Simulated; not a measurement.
Harmonic thermodynamics of BaTe

Theory: DFT PBE, scalar-relativistic, plane waves, PAW. Cutoff 420 eV, 6×6×4 k-points (Γ-centred), fixed occupations. No spin polarisation. Phonons by linear response, acoustic sum rule imposed.

Relaxed structure:
```
CELL_PARAMETERS angstrom
4.84851 0.00000 0.00000
-2.42426 4.19893 0.00000
0.00000 0.00000 8.60538
ATOMIC_POSITIONS crystal
Ba 0.66667 0.33333 0.75000
Ba 0.33333 0.66667 0.25000
Te 0.00000 0.00000 0.00000
Te 0.00000 0.00000 0.50000
```

The cell was found from a structure generator's guess, not taken from experiment. Spin–orbit coupling is left out, which matters for heavy elements. The q mesh is coarse, so values between its points are rough.

Force constants from linear response on a 2×2×1 q mesh, interpolated to a fine mesh.

Phonon density of states, in bins of 2 cm⁻¹:
(bin centre (cm⁻¹), share of modes (%)): (1, 0.0), (3, 0.0), (5, 0.0), (7, 0.0), (9, 0.0), (11, 0.0), (13, 0.1), (15, 0.1), (17, 0.1), (19, 0.1), (21, 0.2), (23, 0.2), (25, 0.3), (27, 0.3), (29, 0.4), (31, 0.6), (33, 0.7), (35, 0.8), (37, 1.0), (39, 1.3), (41, 1.5), (43, 1.6), (45, 1.9), (47, 2.1), (49, 2.2), (51, 2.8), (53, 2.9), (55, 2.6), (57, 2.4), (59, 2.0), (61, 2.1), (63, 2.1), (65, 2.3), (67, 1.4), (69, 1.5), (71, 3.7), (73, 3.1), (75, 2.8), (77, 2.6), (79, 2.7), (81, 2.7), (83, 3.1), (85, 3.1), (87, 3.5), (89, 3.7), (91, 4.0), (93, 4.7), (95, 4.3), (97, 1.5), (99, 1.0), (101, 2.2), (103, 2.4), (105, 3.4), (107, 2.1), (109, 1.0), (111, 0.8), (113, 0.7), (115, 0.6), (117, 0.5), (119, 0.5), (121, 0.4), (123, 0.4), (125, 0.3), (127, 0.3), (129, 0.2), (131, 0.1), (133, 0.0), (135, 0.0)

(1) Give the zero-point energy per atom.

(2) How large are the vibrational entropy and heat capacity at 300 K?

(3) Tabulate them against temperature.

## Answers

(1) 14.1 meV.

(2) S = 6.22 k_B and C_V = 2.96 k_B per atom, 99 % of the Dulong–Petit value.

(3)
```tsv
T (K)	F_vib (meV/atom)	S (k_B/atom)	C_V (k_B/atom)
100	2.2	3.06	2.70
200	-33.5	5.02	2.92
300	-82.3	6.22	2.96
400	-139.7	7.07	2.98
500	-203.6	7.74	2.99
600	-272.7	8.28	2.99
700	-346.2	8.74	2.99
800	-423.3	9.14	2.99
900	-503.6	9.50	3.00
1000	-586.9	9.81	3.00
```

The PBE phonon run behind this took 9 min of wall time on one thread of Intel Xeon Platinum 8488C (Sapphire Rapids), with a peak memory of 1.6 GiB. Command: `dft run input.yaml --threads 1 --pin off --max-ram 2560MiB --backend cpu --events-out ev --progress --plain --runs-dir out`. The host was shared, so the time is rough. The program was a development build.
